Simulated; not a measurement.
## Bulk modulus against equilibrium volume per atom in crystals of space group R-3m

Energy against volume at fixed shape and fractional coordinates by the named method, from the given cell, third-order Birch-Murnaghan fit where the minimum lies in the range, no spin or spin-orbit, a sheet repeats along a, b. The results are calculated, by an electronic-structure code.

Settings of every row: method PBE; periodic directions 3; potentials PAW; wave cutoff 420 eV; k mesh 6x6x6.

Limits: no spin polarisation, so any row whose d shell is partly filled may stand in the wrong state; cells from prototypes or lists of computed structures, which needn't be the stable phases (all rows); cells and atoms come from relaxations with PBE.

Each row is one crystal in space group R-3m (No. 166) with 4 atoms in the cell and the same ratio of atoms; x is the equilibrium volume per atom, y the bulk modulus.

| row | formula | smearing width (eV) | equilibrium volume per atom (Å³) | bulk modulus (GPa) |
| --- | --- | --- | --- | --- |
| 1 | MgZnTe₂ | 0.02 | 25.503 | 49.1 |
| 2 | GePbSe₂ | 0.02 | 26.243 | 51.3 |
| 3 | LaCuTe₂ | 0 | 29.257 | 51.1 |
| 4 | Ca₂TeSe | 0 | 29.452 | ? |
| 5 | SnGeTe₂ | 0 | 29.982 | 44.8 |
| 6 | Sn₂TeSe | 0.02 | 30.187 | 44.4 |
| 7 | BaCaSe₂ | 0 | 31.412 | 41.3 |
| 8 | Sr₂TeSe | 0 | 34.432 | 36.4 |
| 9 | SrCaTe₂ | 0 | 35.227 | 34.7 |
| 10 | Ba₂TeSe | 0 | 40.337 | 32.0 |

Question: what bulk modulus should Ca₂TeSe (row 4) have?

Worked estimate. Within a structure type the bulk modulus often falls roughly as a power of the volume, so take logarithms of both. The shown rows have ln x = 3.239, 3.267, 3.376, 3.401, 3.407, 3.447, 3.539, 3.562, 3.697 and ln y = 3.894, 3.938, 3.934, 3.802, 3.793, 3.721, 3.595, 3.547, 3.466. The means are 3.437 and 3.743; the sums about them are S_xx = 0.1677 and S_xy = -0.1902, so the exponent is -1.13, and the standard deviation about the line is 6.2 %. Row 4 has ln x = 3.383, so ln y = 3.743 − 1.13 × (3.383 − 3.437) = 3.804 and y = 44.9 GPa.

The calculation gave 42.0 GPa. The line lies 2.9 GPa too high, within two standard deviations. The line sums up these rows, a set chosen because a line describes it; it is no law, within this structure type or beyond it.

Cost: 50 timed runs behind this (PBE single point; inputs of 4 atoms) took 2.2 to 6.9 s of wall time each (median 4.8 s), on 2 threads of various AMD EPYC, Arm Neoverse and Intel Xeon processors. Launch command: `dft run input.yaml --threads 2 --pin off --max-ram 2764MiB --backend cpu --events-out ev --progress --plain --runs-dir out`. The hosts were shared, and the program was a development build.
